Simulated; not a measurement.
# BP: the cell at several levels of theory

One table from this session's results is given with a row withheld; the runs are named, their logs left out.

Code: an electronic-structure code. PAW datasets, plane waves, zero pressure. Computed, not measured; no magnetism was allowed, and the structure may never have been made.

### The system as given

This is the cell as the run starts from it, not yet at rest; its lengths are not the crystal's.

Space group P6_3mc (No. 186), hexagonal; a = 3.097 Å, c = 5.057 Å in the conventional setting, 10.50 Å³ an atom. Around B lie 4 P at 1.90 Å; around P lie 4 B at 1.90 Å.

Coordinates:

```
B P
1.0
     3.09697    0.00000    0.00000
    -1.54849    2.68206    0.00000
     0.00000    0.00000    5.05735
B P
2 2
Direct
  0.33333 0.66667 0.00000
  0.66667 0.33333 0.50000
  0.33333 0.66667 0.37500
  0.66667 0.33333 0.87500
```

Set-up of the first run:

The input, input.yaml:

```yaml
crystal:
  lattice:
    - [3.0969715315, 0.0, 0.0]
    - [-1.5484857657, 2.682056021, 0.0]
    - [0.0, 0.0, 5.0573545109]
  atoms:
    - { symbol: B, position: [0.3333333333, 0.6666666667, 0.0] }
    - { symbol: B, position: [0.6666666667, 0.3333333333, 0.5] }
    - { symbol: P, position: [0.3333333333, 0.6666666667, 0.375] }
    - { symbol: P, position: [0.6666666667, 0.3333333333, 0.875] }
kpoints:
  mp_grid: { grid: [12, 12, 4] }
hamiltonian:
  xc: pbe
scf:
  occupations: { method: fermi_dirac, width: 0.02 }
relax:
  f_tol: 0.005
  cell: {}
```

On the command line:

```sh
$ dft run input.yaml --threads 2 --pin off --max-ram 2211MiB --backend cpu --events-out ev --progress --plain --runs-dir out
```

Among the steps run: Relaxation with PBE; Relaxing with r2SCAN; Relaxation with PBEsol; Relaxation with LDA; Relaxing with HSE06.

One table of the session follows, with a row left open; its other results are not shown here.

| level | a (Å) | c (Å) | volume (Å³/atom) |
| --- | --- | --- | --- |
| PBE | 3.200 | 5.305 | 11.760 |
| r2SCAN | 3.191 | 5.295 | 11.673 |
| PBEsol | ? | ? | ? |
| LDA | 3.159 | 5.241 | 11.322 |
| HSE06 | 3.184 | 5.276 | 11.581 |

Estimate the missing values for PBEsol.

The run gave: a (Å): 3.180; c (Å): 5.274; volume (Å³/atom): 11.544. In the column «a (Å)» it lies between LDA (3.159) and HSE06 (3.184).

From the start to the first minimum the volume moved by +12.0 %. LDA gives the smallest cell and PBE the largest; they differ by 3.9 % in volume, a mean of 1.3 % in length. The meshes differ: PBE 12×12×4, r2SCAN 12×12×4, PBEsol 12×12×4, LDA 12×12×4, HSE06 6×6×4.

Wall times with 4 atoms in the input: PBEsol relaxation, 4.3 s; LDA relaxation, 5.1 s; PBE relaxation, 7.2 s; r2SCAN relaxation, 8 s; HSE06 relaxation, 43 s. They ran on 2 threads (processor not recorded). Each time covers all that its run computed. The program was a development build.
